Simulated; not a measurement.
# Gaps and volumes of ordered In(N,P) (wurtzite)

Small ordered supercells, each relaxed with r2SCAN; x is the share of P. They stand for particular orderings, not for the random alloy. The cells were built from prototypes, so some may not be known phases; spin polarisation is off.

- In4PN3 (P3m1, 8 atoms): space group P3m1 (No. 156), trigonal; a = 3.679 Å, c = 12.148 Å in the conventional setting, 17.79 Å³ an atom. Around N lie 4 In at 2.18–2.21 Å; around N lie 4 In at 2.16–2.22 Å; around N lie 4 In at 2.17–2.21 Å; around P lie 4 In at 2.44–2.57 Å; around In lie 4 N at 2.18–2.21 Å; around In lie 1 N at 2.16 Å and 3 P at 2.44 Å; around In lie 4 N at 2.17–2.22 Å; around In lie 3 N at 2.21 Å and 1 P at 2.57 Å.
- In4PN3 (Cm, 8 atoms): the symmetry is Cm (No. 8, monoclinic); a = 13.602 Å, b = 3.701 Å, c = 6.387 Å, β = 117.4° in the conventional setting, 17.83 Å³ an atom. N has 4 In at 2.20–2.27 Å; N has 4 In at 2.17–2.25 Å; In has 3 N at 2.19–2.20 Å and 1 P at 2.44 Å; In has 4 N at 2.24–2.27 Å; N has 4 In at 2.17–2.24 Å; P has 4 In at 2.42–2.46 Å; In has 2 N at 2.17 Å and 2 P at 2.42 Å; In has 3 N at 2.20–2.23 Å and 1 P at 2.46 Å.
- In2PN (P3m1, 4 atoms): the symmetry is P3m1 (No. 156, trigonal); conventional cell a = 3.842 Å, c = 6.376 Å, 20.37 Å³ an atom. N has 4 In at 2.17–2.29 Å; P has 4 In at 2.46–2.55 Å; In has 1 N at 2.17 Å and 3 P at 2.46 Å; In has 3 N at 2.29 Å and 1 P at 2.55 Å.
- In2PN (Pmc2_1, 8 atoms): the symmetry is Pmc2_1 (No. 26, orthorhombic); conventional cell a = 3.845 Å, b = 6.672 Å, c = 6.290 Å, 20.17 Å³ an atom. Around N lie 4 In at 2.18–2.23 Å; around P lie 4 In at 2.51–2.55 Å; around In lie 2 N at 2.18 Å and 2 P at 2.51 Å; around In lie 2 N at 2.23 Å and 2 P at 2.55 Å.
- In2PN (Cm, 8 atoms): space group Cm (No. 8), monoclinic; a = 14.143 Å, b = 3.864 Å, c = 6.667 Å, β = 117.5° in the conventional setting, 20.20 Å³ an atom. Around N lie 4 In at 2.23–2.25 Å; around N lie 4 In at 2.17–2.27 Å; around In lie 3 N at 2.23–2.27 Å and 1 P at 2.56 Å; around In lie 2 N at 2.25–2.26 Å and 2 P at 2.49 Å; around P lie 4 In at 2.49–2.53 Å; around P lie 4 In at 2.46–2.56 Å; around In lie 1 N at 2.17 Å and 3 P at 2.46–2.49 Å; around In lie 2 N at 2.23 Å and 2 P at 2.50–2.53 Å.

d is direct, i indirect.

| cell | x | volume (Å³/atom) | gap, PBE (eV) |
| --- | --- | --- | --- |
| In4PN3 (P3m1, 8 atoms) | 0.250 | 17.79 | none (overlap 0.41) |
| In4PN3 (Cm, 8 atoms) | 0.250 | 17.83 | none (overlap 0.08) |
| In2PN (P3m1, 4 atoms) | 0.500 | 20.37 | none (overlap 0.20) |
| In2PN (Pmc2_1, 8 atoms) | 0.500 | 20.17 | 0 |
| In2PN (Cm, 8 atoms) | 0.500 | 20.20 | 0 |

(1) Which of the orderings at x = 0.250 has the lowest r2SCAN energy?

(2) Which of the orderings at x = 0.500 has the lowest r2SCAN energy?

Answers

(1) In4PN3 (P3m1, 8 atoms); above it In4PN3 (Cm, 8 atoms) by 15 meV an atom.

(2) In2PN (Pmc2_1, 8 atoms); above it In2PN (Cm, 8 atoms) by 57, In2PN (P3m1, 4 atoms) by 90 meV an atom.

Spin-orbit coupling is left out, which matters wherever the heavy atoms make up the band edges.

Overlapping bands make a metal at that level, for which these meshes are coarse; small forces, stresses and energy differences are uncertain. A small overlap in a semilocal functional can be an artefact that a hybrid or GW lifts.

Wall times: PBE band structure (5 runs, 4 to 8 atoms), 12 to 31 s each on 2 to 4 threads; r2SCAN single point (2 runs, 8 atoms), 18 to 47 s each on 2 threads; PBE relaxation (5 runs, 4 to 8 atoms), 43 s to 2.1 min each on 2 to 4 threads; r2SCAN relaxation (5 runs, 4 to 8 atoms), 48 s to 1.9 min each on 2 to 4 threads. They ran on various AMD EPYC, Arm Neoverse and Intel Xeon processors (where recorded). Launch command of the longest: `dft run input.yaml --threads 2 --pin off --max-ram 18432MiB --backend cpu --events-out ev --progress --plain --runs-dir out`. Each time covers all that its run computed. Some hosts were shared with other jobs. The program was a development build.
